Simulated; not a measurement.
input.yaml

```yaml
crystal:
  lattice:
    - [2.7484279448, 0.0, 0.0]
    - [-1.3742139724, 2.3802084206, 0.0]
    - [0.0, 0.0, 4.5985089874]
  atoms:
    - { symbol: Pd, position: [0.3333333333, 0.6666666667, 0.25], spin: 0.406 }
    - { symbol: Pd, position: [0.6666666667, 0.3333333333, 0.75], spin: 0.406 }
hamiltonian:
  xc: r2scan
  pseudopotentials:
    kind: paw
    paw:
      Pd: "pseudopotentials/Pd.paw"
basis:
  ecutwfc: 500
  fft_grid_basis: typed
kpoints:
  mp_grid: { grid: [22, 22, 11], shift: [0, 0, 0] }
magnetization:
  spin_polarized: true
scf:
  occupations: { method: fermi_dirac, width: 0.05 }
```

and its output:

```
Engine: dft, x86_64-unknown-linux-gnu
Pseudopotentials: kind: paw
Pseudopotential: Pd, paw, valence charge 18, recommended cutoff 500 eV (meta_gga) 
Functional definition: r2SCAN
  parameter k0 = 0.174
  parameter k1 = 0.065
  parameter a1 = 4.9479
  exchange = r2scan_x(k0 = k0, k1 = k1, a1 = a1)
  correlation = r2scan_c
Crystal: 2 atoms, lattice volume = 30.083 Å³
Basis set: ecut = 500 eV, 749 PW (Γ), exchange–correlation on 96×96×144 points (64 copies of the dense FFT grid, shifted against one another)
Bands: 23, of which v1, the nominal top of the filled ones, is band 18 counted from 1 (17 counted from 0)
Symmetry: 24 space group operations
Space group: P63/mmc (ITA 194), of the structure as read, at distance tolerance 3.1e-5 Å
Magnetic group: BNS 194.263 (UNI 1493), of the structure as read, at distance tolerance 3.1e-5 Å
k-points: 312 of 5324
Non-local potential: Pd, projectors of the file, l = 0: 2, l = 1: 2, l = 2: 2, l = 3: 1
PAW form: soft (Blöchl's): semilocal exchange-correlation on the pseudo side does not see the compensation charge
PAW frozen core: Pd, regenerated for the run's functional (the file was generated under x = pbe(κ = 0.804, μ = 0.2195149727645171), c = pbe(β = 0.06672455060314922))
PAW one-centre angular grid: Pd, 590 points (default); XC on 160 Gauss nodes
Initial density: superposition of atomic densities (chi_scale 0.1, normalization cell)
Starting moments: Σ|m| = 0.812 μB on 2 of 2 sites
Initial wavefunctions: pseudopotential atomic-orbital guess
Functional: x = r2scan, c = r2scan; τ floored in thin density (d = 2e-4 eV/Å³)
SCF iter   1: F=—  HF=-13972.600929 eV  |F-HF|=—  |Δ(HF+E_count)|=         —  Δρ=6.45e-2 (↑6.36e-2 ↓6.45e-2)  dr2=5.01e0  dr2_τ=2.39e-2  dr2_m=4.90e-3  M=0.772 μB ∫|m|=0.791 μB  β_m=1.00  ethr=3.10e-3  ⟨swp⟩=5.2  Hψ=58196  notcnv=0
spin=Collinear: Kerker preconditioning applied to the charge; magnetization (m = ρ↑ − ρ↓) channel mixes plain (no charge-response kernel on spin).
SCF iter   2: F=—  HF=-13971.694864 eV  |F-HF|=—  |Δ(HF+E_count)|=   9.06e-1  Δρ=3.99e-2 (↑3.39e-2 ↓3.99e-2)  dr2=1.69e0  dr2_τ=1.98e-2  dr2_m=3.18e-3  M=0.822 μB ∫|m|=0.875 μB  β_m=1.00  ethr=3.10e-3  ⟨swp⟩=2.7  Hψ=29005  notcnv=0  defer=229  κ⁻¹=1.0e0(r=1)
spin-set hold released at iteration 2 (site moments show no strong build): the magnetisation degrees of freedom join the quasi-Newton model from the next iteration; the mixer history was kept
SCF iter   3: F=—  HF=-13971.366809 eV  |F-HF|=—  |Δ(HF+E_count)|=   3.28e-1  Δρ=1.21e-2 (↑1.17e-2 ↓1.21e-2)  dr2=8.19e-2  dr2_τ=8.93e-3  dr2_m=5.19e-4  M=0.818 μB ∫|m|=0.892 μB  β_m=1.20  ethr=3.10e-3  ⟨swp⟩=2.1  Hψ=23245  notcnv=0  defer=229  κ⁻¹=1.5e-2(r=2)
SCF iter   4: F=—  HF=-13971.419451 eV  |F-HF|=—  |Δ(HF+E_count)|=   5.26e-2  Δρ=7.81e-3 (↑7.81e-3 ↓7.50e-3)  dr2=2.79e-2  dr2_τ=8.87e-4  dr2_m=1.03e-3  M=0.814 μB ∫|m|=0.892 μB  β_m=1.20  ethr=2.27e-4  ⟨swp⟩=2.0  Hψ=21618  notcnv=0  defer=274  κ⁻¹=2.7e-3(r=3)
SCF iter   5: F=—  HF=-13971.439815 eV  |F-HF|=—  |Δ(HF+E_count)|=   2.04e-2  Δρ=2.80e-3 (↑2.52e-3 ↓2.80e-3)  dr2=3.66e-3  dr2_τ=1.21e-4  dr2_m=4.69e-5  M=0.833 μB ∫|m|=0.914 μB  β_m=1.20  ethr=7.75e-5  ⟨swp⟩=3.0  Hψ=26665  notcnv=0  defer=274  κ⁻¹=1.7e-3(r=4)
SCF iter   6: F=—  HF=-13971.444928 eV  |F-HF|=—  |Δ(HF+E_count)|=   5.11e-3  Δρ=1.14e-3 (↑1.11e-3 ↓1.14e-3)  dr2=5.00e-4  dr2_τ=3.11e-5  dr2_m=2.07e-5  M=0.838 μB ∫|m|=0.921 μB  β_m=1.20  ethr=1.02e-5  ⟨swp⟩=3.0  Hψ=28136  notcnv=0  defer=274  κ⁻¹=2.9e-5(r=5)
SCF iter   7: F=—  HF=-13971.446375 eV  |F-HF|=—  |Δ(HF+E_count)|=   1.45e-3  Δρ=5.67e-4 (↑5.62e-4 ↓5.67e-4)  dr2=1.38e-4  dr2_τ=5.72e-6  dr2_m=1.82e-5  M=0.838 μB ∫|m|=0.921 μB  β_m=1.20  ethr=1.39e-6  ⟨swp⟩=2.1  Hψ=24183  notcnv=0  defer=274  κ⁻¹=1.1e-5(r=6)
SCF iter   8: F=—  HF=-13971.446767 eV  |F-HF|=—  |Δ(HF+E_count)|=   3.92e-4  Δρ=2.69e-4 (↑2.69e-4 ↓2.11e-4)  dr2=2.77e-5  dr2_τ=1.00e-6  dr2_m=1.46e-6  M=0.841 μB ∫|m|=0.925 μB  β_m=1.20  ethr=3.84e-7  ⟨swp⟩=2.5  Hψ=23710  notcnv=0  defer=274  κ⁻¹=5.7e-6(r=7)
SCF iter   9: F=—  HF=-13971.446851 eV  |F-HF|=—  |Δ(HF+E_count)|=   8.36e-5  Δρ=1.54e-4 (↑1.54e-4 ↓1.42e-4)  dr2=9.24e-6  dr2_τ=5.41e-7  dr2_m=5.52e-7  M=0.842 μB ∫|m|=0.926 μB  β_m=1.20  ethr=7.70e-8  ⟨swp⟩=2.5  Hψ=24608  notcnv=0  defer=274  κ⁻¹=8.3e-7(r=8)
SCF iter  10: F=—  HF=-13971.446875 eV  |F-HF|=—  |Δ(HF+E_count)|=   2.43e-5  Δρ=7.69e-5 (↑7.69e-5 ↓7.51e-5)  dr2=2.73e-6  dr2_τ=1.56e-7  dr2_m=5.68e-8  M=0.841 μB ∫|m|=0.925 μB  β_m=1.20  ethr=2.57e-8  ⟨swp⟩=2.0  Hψ=24947  notcnv=0  defer=274  κ⁻¹=5.3e-7(r=8)
SCF iter  11: F=—  HF=-13971.446885 eV  |F-HF|=—  |Δ(HF+E_count)|=   9.38e-6  Δρ=3.93e-5 (↑3.93e-5 ↓2.82e-5)  dr2=5.71e-7  dr2_τ=1.65e-8  dr2_m=3.57e-8  M=0.841 μB ∫|m|=0.925 μB  β_m=1.20  ethr=7.57e-9  ⟨swp⟩=2.0  Hψ=24208  notcnv=0  defer=274  κ⁻¹=8.6e-6(r=8)
SCF iter  12: F=—  HF=-13971.446887 eV  |F-HF|=—  |Δ(HF+E_count)|=   2.23e-6  Δρ=1.94e-5 (↑1.94e-5 ↓1.85e-5)  dr2=1.64e-7  dr2_τ=6.38e-9  dr2_m=2.64e-9  M=0.841 μB ∫|m|=0.925 μB  β_m=1.20  ethr=1.59e-9  ⟨swp⟩=2.0  Hψ=24801  notcnv=0  defer=274  κ⁻¹=2.8e-6(r=8)
SCF iter  13: F=—  HF=-13971.446887 eV  |F-HF|=—  |Δ(HF+E_count)|=   2.08e-7  Δρ=1.06e-5 (↑1.04e-5 ↓1.06e-5)  dr2=5.46e-8  dr2_τ=2.37e-9  dr2_m=2.16e-9  M=0.841 μB ∫|m|=0.925 μB  β_m=1.20  ethr=2.78e-10  ⟨swp⟩=2.0  Hψ=28195  notcnv=0  κ⁻¹=6.2e-6(r=8)
SCF iter  14: F=-13971.446887 eV  HF=-13971.446887 eV  |F-HF|=5.36e-8  |Δ(HF+E_count)|=   5.47e-8  Δρ=4.19e-6 (↑4.17e-6 ↓4.19e-6)  dr2=7.72e-9  dr2_τ=2.69e-10  dr2_m=2.87e-11  M=0.841 μB ∫|m|=0.925 μB  ethr=1.52e-10  ⟨swp⟩=2.0  Hψ=28218  notcnv=0
SCF 1 converged in 14 iterations: F = -13971.446887 eV  dr2 = 7.72e-9
this state was not tested for a lower state beside it, because the mixer in use, unlike msr1, does not test its closes by its own steps (another_mixer; see scf.mixing.algorithm and scf.lower_state_search)
SCF converged after 14 iterations
Magnetization: 0.8407 μB (18.4204 up, 17.5796 down)
Absolute magnetization: 0.9248 μB (∫|ρ↑−ρ↓|, with the PAW one-centre terms)
Spin contamination: 0.0051 ħ² per cell (⟨S²⟩ above its minimum at these occupations)
Per-site moments (μB) at R_I (Å): [(0.43962371721277904, 1.1337265272138397), (0.4396237172127788, 1.1337265272138397)]
Free energy (F): -13971.446887 eV
Harris-Foulkes:  -13971.446887 eV  (|F-HF|=5.36e-8)
Internal energy: -13971.423603 eV  (E = F + TS)
E sigma→0 (E₀):  -13971.435245 eV
Entropy (-TS):   -0.023284 eV (-11.642 meV/atom)
Fermi energy:    19.158525 eV
--- Per-component energies (eV) ---
  E_band       = -324.226215
  E_kinetic    = 1030.411665
  E_local      = -3562.980372  (includes V_loc(G=0)·N_el)
  E_nonlocal   = 435.710981
  E_hartree    = 1449.389563
  E_xc         = -320.360482
  E_vxc        = -464.547213  (∫ρ·V_xc dr)
  E_paw        = -7544.380510  (= ΣΔE_a)
  E_vpaw       = -695.737664  (= ΣTr[D̂ρ^β])
  E_aug_tail   = 0.000218  (compensation charges beyond the density's cutoff)
  E_vtau       = 34.132964  (kinetic-family band-sum trace: ∫τ·v_τ [+ j·A + Jᵃ·Aᵃ] dr)
  E_ewald      = -5458.310493
  E_core_change = -0.904173  (= ΣΔE_core)
  E_smearing   = -0.023284  (= −TS)
  E_closure    = -0.000000  (closes the sum)
  Σ components = -13971.446887   (vs F -13971.446887, Δ=0.00e0)
```

Command:

```sh
dft run input.yaml --threads 1 --pin off --max-ram 3584MiB --backend cpu --events-out ev --progress --plain --runs-dir out
```

On 1 thread of Intel(R) Xeon(R) Platinum 8259CL CPU @ 2.50GHz (Skylake/Cascade Lake) (shared host) this took about 74 s of wall time and 74 s of CPU time.
